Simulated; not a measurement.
Computed with DFT PBE, scalar-relativistic, plane waves, PAW. All cells share a 420 eV cutoff and Γ-centred k meshes spaced about 0.3 Å⁻¹ or finer (0.25 for metals, 2π included). No spin polarisation in the final relaxations.

Temperature and zero-point effects are left out. All come from trial cells, and lower structures may exist.

Question: Which of these relaxed structures of Os₃Au is the lowest in energy?
A.

```
CELL_PARAMETERS angstrom
3.91502 0.00000 0.00000
0.00000 3.91502 0.00000
0.00000 0.00000 3.91502
ATOMIC_POSITIONS crystal
Os 0.50000 0.00000 0.50000
Os 0.00000 0.50000 0.50000
Os 0.50000 0.50000 0.00000
Au 0.00000 0.00000 0.00000
```

B.

```
CELL_PARAMETERS angstrom
2.76760 0.00000 0.00000
0.00000 3.89629 0.00000
0.00000 0.00000 5.61524
ATOMIC_POSITIONS crystal
Os 0.00000 0.00000 0.50000
Os 0.50000 0.50000 0.72875
Os 0.50000 0.50000 0.27125
Au 0.00000 0.00000 0.00000
```

C.

```
CELL_PARAMETERS angstrom
2.76143 0.00000 0.00000
0.00000 2.76143 0.00000
0.00000 0.00000 7.93962
ATOMIC_POSITIONS crystal
Os 0.50000 0.50000 0.23345
Os 0.00000 0.00000 0.00000
Os 0.50000 0.50000 0.76655
Au 0.00000 0.00000 0.50000
```

Answer: C. It has Os and Au ordered on fcc sites, space group P4/mmm (No. 123); the next, B, with Os and Au ordered on fcc sites, space group Pmmm (No. 47), lies 64 meV/atom higher. Counting all near atoms (those within 1.25 times the shortest distance at each site), the lowest and the next both have Os 12, Au 12. Even the lowest lies +0.41 eV/atom against the elements.

Spin–orbit coupling, which can matter for Au and Os, is left out. A magnetic state wasn't ruled out in cells without spin, among them Pm-3m. With atoms moved at random, P4/mmm came back. Without a clear test, and held by symmetry: Pmmm and Pm-3m. Some structure types and database cells were kept out of the candidates from the start, so a known form may be missing.

Cost: 6 of the runs behind this (PBE cell relaxation; inputs of 4 atoms) needed 7.7 s to 1.8 min of wall time each (median 27 s), on one thread of Arm Neoverse V2. Launch command: `dft run input.yaml --threads 1 --pin off --max-ram 2560MiB --backend cpu --events-out ev --progress --plain --runs-dir out`. The hosts were shared with other jobs. The program was a development build.
